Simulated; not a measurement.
# Relaxing BiSb in the rocksalt type

First guess:

```yaml
crystal:
  lattice:
    - [0.00000, 3.01312, 3.01312]
    - [3.01312, 0.00000, 3.01312]
    - [3.01312, 3.01312, 0.00000]
  atoms:
    - { symbol: Bi, position: [0.00000, 0.00000, 0.00000] }
    - { symbol: Sb, position: [0.50000, 0.50000, 0.50000] }
```

Method: DFT, PBE, PAW with the program's default frozen-core files, scalar-relativistic.

Cell and atoms relax within the symmetry of the start on a 10×10×10 k mesh with 0.05 eV Fermi–Dirac smearing.

The start is built from a prototype, known or not as a phase of this compound; the cutoff is 420 eV.

Spin–orbit coupling is left out, though it moves levels of the heavy atoms by tenths of an eV or more.

Q: What is the pressure of the first guess?

A: 13.70 GPa.

Q: What does it relax to?

A: a = 6.393 Å, b = 6.393 Å, c = 6.393 Å, α = 90.00°, β = 90.00°, γ = 90.00° (conventional cell), 32.67 Å³ per atom:
```cif
data_structure
_symmetry_space_group_name_H-M 'Fm-3m'
_symmetry_Int_Tables_number 225
_cell_length_a 6.3934
_cell_length_b 6.3934
_cell_length_c 6.3934
_cell_angle_alpha 90.000
_cell_angle_beta 90.000
_cell_angle_gamma 90.000
_cell_volume 261.33
loop_
_atom_site_label
_atom_site_type_symbol
_atom_site_symmetry_multiplicity
_atom_site_Wyckoff_symbol
_atom_site_fract_x
_atom_site_fract_y
_atom_site_fract_z
_atom_site_occupancy
Bi1 Bi 4 a 0.00000 0.00000 0.00000 1
Sb1 Sb 4 b 0.50000 0.00000 0.00000 1
```

Q: How much energy does the relaxation release?

A: 193 meV/atom.

The run behind this (2 atoms in its input) took 9.5 s on one thread (processor not recorded). The program was a development build.
